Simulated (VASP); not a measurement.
# Li2S in VASP: how settings move the PBE single point

Aim: see what changed inputs do to the PBE single point of antifluorite Li2S, strained and with displaced atoms.

The runs shown are made with VASP 6.6.1. PAW datasets, plane waves. Calculated at 0 K for a non-magnetic (in the reference) cell.

## Step 1: Starting point

 Some of the altered inputs switch spin polarisation on.

Space group P1 (No. 1), triclinic; a = 3.921 Å, b = 3.970 Å, c = 4.003 Å, α = 61.1°, β = 62.2°, γ = 89.3° in the conventional setting, 15.46 Å³ an atom. Near S stand 8 Li at 2.38–2.55 Å; near Li stand 4 S at 2.44–2.55 Å and 3 Li at 2.75–2.78 Å; near Li stand 4 S at 2.38–2.55 Å.

The structure in full:

```
CELL_PARAMETERS angstrom
0.05070 2.79110 2.82300
3.04720 0.00380 2.87000
2.96870 2.75970 0.08220
ATOMIC_POSITIONS crystal
S 0.00100 0.99140 0.01200
Li 0.25620 0.25260 0.25570
Li 0.75680 0.73430 0.75170
```

## Step 2: Baseline

Input file INCAR:

```
ENCUT = 520.000000
SIGMA = 0.020000
EDIFF = 1.00e-07
GGA = PE
PREC = Accurate
IBRION = -1
ISIF = 2
ISMEAR = -1
NBANDS = 13
NELM = 120
NSW = 0
LASPH = .TRUE.
LCHARG = .FALSE.
LWAVE = .FALSE.
LREAL = .FALSE.
```

Input file KPOINTS:

```
KPOINTS created by Atomic Simulation Environment
0
Gamma
6 6 6
0 0 0
```

Input file POSCAR:

```
S  Li
 1.0000000000000000
     0.0507000000000000    2.7911000000000001    2.8230000000000000
     3.0472000000000001    0.0038000000000000    2.8700000000000001
     2.9687000000000001    2.7597000000000000    0.0822000000000000
 S   Li
   1   2
Cartesian
  3.0566691800000001  0.0396748200000000  2.8491274000000000
  1.5418086500000001  1.4216949900000000  1.4692331400000000
  4.5075005099999998  4.1895613100000002  4.3056771400000002
```

Potentials: the recommended PBE PAW datasets, 12 valence electrons.

The run is started by

```bash
> mpirun -np 1 vasp_std
```

The closing lines of the self-consistent loop in OSZICAR:

```text
DAV:  12    -0.119466311317E+02   -0.33004E-05   -0.26456E-06  3662   0.126E-02    0.433E-02
DAV:  13    -0.119466319168E+02   -0.78511E-06   -0.65895E-06  3768   0.132E-02    0.389E-03
DAV:  14    -0.119466319087E+02    0.80501E-08   -0.30962E-07  3830   0.465E-03
   1 F= -.11946632E+02 E0= -.11946632E+02  d E =-.377319E-13
```

Run time: 76 s. Hardware: 1 MPI rank of Intel Xeon Platinum 8488C, shared host; peak memory 0.2 GiB.

Values of the reference: energy (σ→0) -11.9466 eV, pressure 0.11 GPa, gap on the mesh 3.16 eV.

## Step 3: Try 1

Input file INCAR:

```
ENCUT = 520.000000
SIGMA = 0.020000
EDIFF = 1.00e-07
PREC = Accurate
IBRION = -1
ISIF = 2
ISMEAR = -1
NBANDS = 13
NSW = 0
LASPH = .TRUE.
LCHARG = .FALSE.
LWAVE = .FALSE.
LREAL = .FALSE.
GGA = RE
NELM = 58
```

KPOINTS is that of step 2.

POSCAR is that of step 2.

The run is started by

```bash
> mpirun -np 1 vasp_std
```

Printed to the terminal (iteration lines stand in OSZICAR):

```text
POSCAR found type information on POSCAR S Li
 POSCAR found :  2 types and       3 ions
 -----------------------------------------------------------------------------
|                                                                             |
|                                                                             |
|     You enforced a specific xc type in the INCAR file but a different       |
|     I HOPE YOU KNOW WHAT YOU ARE DOING!                                     |
|                                                                             |
 -----------------------------------------------------------------------------

 LDA part: xc-table for (Slater+PW92), standard interpolation
 POSCAR, INCAR and KPOINTS ok, starting setup
 FFT: planning ... GRIDC
 FFT: planning ... GRID_SOFT
 FFT: planning ... GRID
 WAVECAR not read
 entering main loop
```

OSZICAR:

```text
N       E                     dE             d eps       ncg     rms          rms(c)
DAV:   1     0.487493958962E+02    0.48749E+02   -0.52687E+03  2920   0.893E+02
DAV:   2    -0.398844441018E+01   -0.52738E+02   -0.49823E+02  3563   0.196E+02
DAV:   3    -0.115321396202E+02   -0.75437E+01   -0.74971E+01  5608   0.481E+01
DAV:   4    -0.116952107673E+02   -0.16307E+00   -0.16302E+00  3743   0.100E+01
DAV:   5    -0.116993987133E+02   -0.41879E-02   -0.41878E-02  4697   0.127E+00    0.443E+00
DAV:   6    -0.113988788035E+02    0.30052E+00   -0.51672E-01  3526   0.290E+00    0.336E+00
DAV:   7    -0.113893770712E+02    0.95017E-02   -0.15508E-01  3998   0.180E+00    0.202E+00
DAV:   8    -0.114064540503E+02   -0.17077E-01   -0.38273E-02  3506   0.107E+00    0.823E-01
DAV:   9    -0.114058582976E+02    0.59575E-03   -0.12042E-03  3880   0.199E-01    0.532E-01
DAV:  10    -0.114063096201E+02   -0.45132E-03   -0.18939E-03  3332   0.213E-01    0.268E-01
DAV:  11    -0.114063593979E+02   -0.49778E-04   -0.21882E-04  4036   0.812E-02    0.101E-01
DAV:  12    -0.114063675596E+02   -0.81617E-05   -0.10239E-05  3750   0.203E-02    0.474E-02
DAV:  13    -0.114063708620E+02   -0.33024E-05   -0.13099E-05  3589   0.173E-02    0.287E-03
DAV:  14    -0.114063709751E+02   -0.11307E-06   -0.36803E-07  3906   0.474E-03    0.637E-03
DAV:  15    -0.114063710175E+02   -0.42423E-07   -0.74632E-08  3517   0.231E-03
   1 F= -.11406371E+02 E0= -.11406371E+02  d E =-.231647E-10
```

From OUTCAR:

```text
k-points           NKPTS =    112   k-points in BZ     NKDIM =    112   number of bands    NBANDS=     13

   NELECT =      12.0000    total number of electrons

   dimension x,y,z NGX =    30 NGY =   32 NGZ =   30
   dimension x,y,z NGXF=    60 NGYF=   64 NGZF=   60

  energy-cutoff  :      520.00
  volume of cell :       46.39
      direct lattice vectors                 reciprocal lattice vectors
     0.050700000  2.791100000  2.823000000    -0.170735287  0.178273107  0.181040812
     3.047200000  0.003800000  2.870000000     0.163000014 -0.180575081  0.175607158
     2.968700000  2.759700000  0.082200000     0.172453477  0.182305366 -0.183342507

 k-points in reciprocal lattice and weights: KPOINTS created by Atomic Simulation Env
   0.00000000  0.00000000  0.00000000       0.005
   0.16666667 -0.00000000 -0.00000000       0.009
   0.33333333  0.00000000 -0.00000000       0.009
   0.50000000  0.00000000  0.00000000       0.005
   0.00000000  0.16666667 -0.00000000       0.009
   0.16666667  0.16666667 -0.00000000       0.009
   0.33333333  0.16666667  0.00000000       0.009
   0.50000000  0.16666667 -0.00000000       0.009
[... 104 more k-points ...]

 E-fermi :   2.0242

 k-point     1 :       0.0000    0.0000    0.0000
  band No.  band energies     occupation
      1     -42.8458      2.00000
      2     -42.8025      2.00000
      3      -9.4727      2.00000
      4       1.3635      2.00000
      5       1.5944      2.00000
      6       1.6440      2.00000
      7       5.8675      0.00000
      8       7.6937      0.00000
      9       7.8151      0.00000
     10       8.2302      0.00000
     11      12.1291      0.00000
     12      13.1627      0.00000
     13      13.2643      0.00000

 k-point     2 :       0.1667   -0.0000   -0.0000
  band No.  band energies     occupation
      1     -42.8427      2.00000
      2     -42.8051      2.00000
      3      -9.3728      2.00000
      4       0.6067      2.00000
      5       1.3019      2.00000
      6       1.4682      2.00000
      7       6.4910      0.00000
      8       7.9951      0.00000
      9       8.3735      0.00000
     10       8.6847      0.00000
     11      11.1022      0.00000
     12      11.9433      0.00000
     13      14.4417      0.00000

 k-point     3 :       0.3333    0.0000   -0.0000
  band No.  band energies     occupation
      1     -42.8345      2.00000
      2     -42.8124      2.00000
      3      -9.1530      2.00000
      4      -0.7306      2.00000
      5       1.0130      2.00000
      6       1.2402      2.00000
      7       7.1510      0.00000
      8       8.0886      0.00000
      9       8.8086      0.00000
     10       9.6533      0.00000
     11      11.8784      0.00000
     12      12.2257      0.00000
     13      15.0306      0.00000

[... the tables of k-points 4 to 112 left out ...]

  Total       -0.4156387      0.9723298      0.7914286      0.0974878     -0.2106198     -0.4799647
  in kB      -14.3556629     33.5831041     27.3349924      3.3671109     -7.2745548    -16.5774045
  external PRESSURE =      15.5208112 kB  Pullay stress =       0.0000000 kB

 POSITION                                       TOTAL-FORCE (eV/Angst)
 -----------------------------------------------------------------------------------
      3.05667      0.03967      2.84913        -0.087918     -0.040595      0.098457
      1.54181      1.42169      1.46923        -0.070712     -0.050904     -0.118655
      4.50750      4.18956      4.30568         0.158630      0.091499      0.020199
 -----------------------------------------------------------------------------------
    total drift:                               -0.000086     -0.000281      0.000279

  FREE ENERGIE OF THE ION-ELECTRON SYSTEM (eV)
  ---------------------------------------------------
  free  energy   TOTEN  =       -11.4063710175 eV

  energy  without entropy=      -11.4063710175  energy(sigma->0) =      -11.40637102
```

It took 86 s on 1 MPI rank of Intel Xeon Platinum 8488C, shared host; peak memory 0.2 GiB.

Changed: GGA = RE, NELM = 58. The run ends normally. Its total energy is on another scale than the reference's; the pressure goes from 0.1 to 1.6 GPa, the gap on the mesh goes from 3.16 to 3.28 eV. The functional is now revPBE, on datasets made with PBE.

## Step 4: Try 2

INCAR: that of step 2 with these lines changed.

```diff
@@ -9,3 +9,2 @@
 NBANDS = 13
-NELM = 120
 NSW = 0
@@ -15 +14,5 @@
 LREAL = .FALSE.
+IVDW = 11
+ISPIN = 2
+MAGMOM = 2 2 -2
+NELM = 81
```

KPOINTS is that of step 2.

POSCAR is that of step 2.

The run is started by

```bash
> mpirun -np 1 vasp_std
```

Standard output, without the iteration lines:

```text
POSCAR found type information on POSCAR S Li
 POSCAR found :  2 types and       3 ions
 LDA part: xc-table for (Slater+PW92), standard interpolation
 POSCAR, INCAR and KPOINTS ok, starting setup
 FFT: planning ... GRIDC
 FFT: planning ... GRID_SOFT
 FFT: planning ... GRID
 WAVECAR not read
 entering main loop
```

OSZICAR:

```text
N       E                     dE             d eps       ncg     rms          rms(c)
DAV:   1     0.543057083901E+02    0.54306E+02   -0.52560E+03  5832   0.896E+02
DAV:   2     0.300057473820E+01   -0.51305E+02   -0.48428E+02  7223   0.194E+02
DAV:   3    -0.408729945747E+01   -0.70879E+01   -0.70402E+01 11208   0.467E+01
DAV:   4    -0.424335240837E+01   -0.15605E+00   -0.15601E+00  7554   0.964E+00
DAV:   5    -0.424701623722E+01   -0.36638E-02   -0.36637E-02  9385   0.121E+00    0.265E+01
DAV:   6    -0.104282135628E+02   -0.61812E+01   -0.50544E+00  8923   0.128E+01    0.120E+01
DAV:   7    -0.119061184085E+02   -0.14779E+01   -0.89037E-01  8057   0.705E+00    0.272E+00
DAV:   8    -0.119262772405E+02   -0.20159E-01   -0.15944E-01  6888   0.342E+00    0.136E+00
DAV:   9    -0.119398205961E+02   -0.13543E-01   -0.26036E-02  6519   0.147E+00    0.386E-01
DAV:  10    -0.119451717338E+02   -0.53511E-02   -0.64937E-03  7177   0.715E-01    0.216E-01
DAV:  11    -0.119461390838E+02   -0.96735E-03   -0.12269E-03  7136   0.303E-01    0.155E-01
DAV:  12    -0.119464889952E+02   -0.34991E-03   -0.65345E-04  6933   0.221E-01    0.462E-02
DAV:  13    -0.119466239067E+02   -0.13491E-03   -0.15132E-04  6839   0.128E-01    0.121E-02
DAV:  14    -0.119466297885E+02   -0.58818E-05   -0.90423E-06  8020   0.320E-02    0.529E-03
DAV:  15    -0.119466312201E+02   -0.14316E-05   -0.35893E-06  6990   0.181E-02    0.251E-03
DAV:  16    -0.119466318926E+02   -0.67250E-06   -0.84899E-07  7339   0.980E-03    0.805E-04
DAV:  17    -0.119466319143E+02   -0.21690E-07   -0.58044E-08  7415   0.253E-03
   1 F= -.12489654E+02 E0= -.12489654E+02  d E =-.375459E-13  mag=     0.0000
```

OUTCAR, selected sections:

```text
k-points           NKPTS =    112   k-points in BZ     NKDIM =    112   number of bands    NBANDS=     13

   NELECT =      12.0000    total number of electrons

   dimension x,y,z NGX =    30 NGY =   32 NGZ =   30
   dimension x,y,z NGXF=    60 NGYF=   64 NGZF=   60

  energy-cutoff  :      520.00
  volume of cell :       46.39
      direct lattice vectors                 reciprocal lattice vectors
     0.050700000  2.791100000  2.823000000    -0.170735287  0.178273107  0.181040812
     3.047200000  0.003800000  2.870000000     0.163000014 -0.180575081  0.175607158
     2.968700000  2.759700000  0.082200000     0.172453477  0.182305366 -0.183342507

 k-points in reciprocal lattice and weights: KPOINTS created by Atomic Simulation Env
   0.00000000  0.00000000  0.00000000       0.005
   0.16666667 -0.00000000 -0.00000000       0.009
   0.33333333  0.00000000 -0.00000000       0.009
   0.50000000  0.00000000  0.00000000       0.005
   0.00000000  0.16666667 -0.00000000       0.009
   0.16666667  0.16666667 -0.00000000       0.009
   0.33333333  0.16666667  0.00000000       0.009
   0.50000000  0.16666667 -0.00000000       0.009
[... 104 more k-points ...]

 E-fermi :   2.0786

 k-point     1 :       0.0000    0.0000    0.0000
  band No.  band energies     occupation
      1     -42.7599      1.00000
      2     -42.7152      1.00000
      3      -9.5623      1.00000
      4       1.2820      1.00000
      5       1.5129      1.00000
      6       1.5644      1.00000
      7       5.6519      0.00000
      8       7.5045      0.00000
      9       7.6227      0.00000
     10       8.0438      0.00000
     11      12.0425      0.00000
     12      12.9137      0.00000
     13      13.1877      0.00000

 k-point     2 :       0.1667   -0.0000   -0.0000
  band No.  band energies     occupation
      1     -42.7567      1.00000
      2     -42.7179      1.00000
      3      -9.4624      1.00000
      4       0.5090      1.00000
      5       1.2183      1.00000
      6       1.3839      1.00000
      7       6.2814      0.00000
      8       7.8070      0.00000
      9       8.1831      0.00000
     10       8.5048      0.00000
     11      10.9561      0.00000
     12      11.8029      0.00000
     13      14.2115      0.00000

 k-point     3 :       0.3333    0.0000   -0.0000
  band No.  band energies     occupation
      1     -42.7483      1.00000
      2     -42.7254      1.00000
      3      -9.2422      1.00000
      4      -0.8416      1.00000
      5       0.9257      1.00000
      6       1.1519      1.00000
      7       6.9514      0.00000
      8       7.9060      0.00000
      9       8.6252      0.00000
     10       9.4624      0.00000
     11      11.7181      0.00000
     12      12.0686      0.00000
     13      14.8330      0.00000

[... the tables of k-points 4 to 112 left out ...]

  Total      -1.49910    -0.11597    -0.29170     0.10244    -0.20116    -0.46771
  in kB     -51.77706    -4.00543   -10.07506     3.53810    -6.94798   -16.15430
  external pressure =      -21.95 kB  Pullay stress =        0.00 kB

 POSITION                                       TOTAL-FORCE (eV/Angst)
 -----------------------------------------------------------------------------------
      3.05667      0.03967      2.84913        -0.083300     -0.038861      0.093854
      1.54181      1.42169      1.46923        -0.064221     -0.043873     -0.113340
      4.50750      4.18956      4.30568         0.147521      0.082734      0.019486
 -----------------------------------------------------------------------------------
    total drift:                               -0.000068     -0.000295      0.000291

  FREE ENERGIE OF THE ION-ELECTRON SYSTEM (eV)
  ---------------------------------------------------
  free  energy   TOTEN  =       -12.4896537837 eV

  energy  without entropy=      -12.4896537837  energy(sigma->0) =      -12.48965378
```

Run time: 3.2 min. Hardware: 1 MPI rank of Intel Xeon Platinum 8488C, shared host; peak memory 0.25 GiB.

Changed: IVDW = 11, ISPIN = 2, MAGMOM = 2 2 -2, NELM = 81. VASP runs to the end. Its total energy is on another scale than the reference's; the pressure goes from 0.1 to -2.2 GPa. The dispersion term adds attraction between the atoms and leaves the bands as they are. The run starts with moments and ends with 0.00 μB a cell: no net moment is left.

## Step 5: All runs together

| run | changed | ending | energy change (meV/atom) | pressure (GPa) | gap on the mesh (eV; negative: overlap) | electronic steps | time | usable |
| --- | --- | --- | --- | --- | --- | --- | --- | --- |
| ref. | – | converged | 0 | 0.1 | 3.16 | 14 | 76 s | yes |
| 1 | GGA = RE, NELM = 58 | converged | – | 1.6 | 3.28 | 15 | 86 s | yes |
| 2 | IVDW = 11, ISPIN = 2, MAGMOM = 2 2 -2, NELM = 81 | converged | – | -2.2 | – | 17 | 3.2 min | yes |

Of 2 altered inputs, 2 gave usable results.
